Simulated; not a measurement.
# How far is this Y5AlN6 from the hull?

Theory: DFT PBE, scalar-relativistic, plane waves, PAW. All cells share a 420 eV cutoff and Γ-centred k meshes spaced at most about 0.3 Å⁻¹ (2π included). No spin polarisation.

Energies over the elements count from the elements' standard structures at the same level (N₂ as a molecule), with no fitted energy shifts.

All energies are static (0 K, no zero-point motion).

The competitors are the elements and 11 reference phases of this chemical system (from databases or known types, among them AlN, Y2Al, Y2AlN3, Y3Al, Y3Al2, Y5Al3, YAl, YAl2), relaxed at the same level; other known phases may be missing.

The candidate was reached from: Y and Al ordered on rock salt sites.

```xyz
12
Lattice="3.3778 0.0000 0.0000 0.0000 4.8600 0.0000 0.0000 0.0000 10.1340" Properties=species:S:1:pos:R:3 pbc="T T T"
Y     0.0000    0.0000    8.5323
Y     0.0000    0.0000    1.6017
Y     1.6889    2.4300    3.3008
Y     0.0000    0.0000    5.0670
Y     1.6889    2.4300    6.8331
Al    1.6889    2.4300    0.0000
N     0.0000    2.4300    8.6448
N     1.6889    0.0000    0.0000
N     0.0000    2.4300    1.4892
N     1.6889    0.0000    3.3466
N     0.0000    2.4300    5.0670
N     1.6889    0.0000    6.7874
```

Question: Is it stable, and against what?

Answer: Not stable. Its formation energy is -1.463 eV/atom. The lowest competing mixture at this composition is this:

```
phase       space group         source  share of atoms  ΔE_f (eV/atom)
  AlN  P6_3mc (No. 186)            COD          0.1667          -1.368
   YN   Fm-3m (No. 225)  textbook type          0.8333          -1.699
```

The mixture lies at -1.644 eV/atom, and the candidate lies 181 meV/atom above it. The candidate matches no cell in the subsets of the Crystallography Open Database and the Materials Project at hand. It is metastable at best. Whether it is a true minimum wasn't tested by phonons.
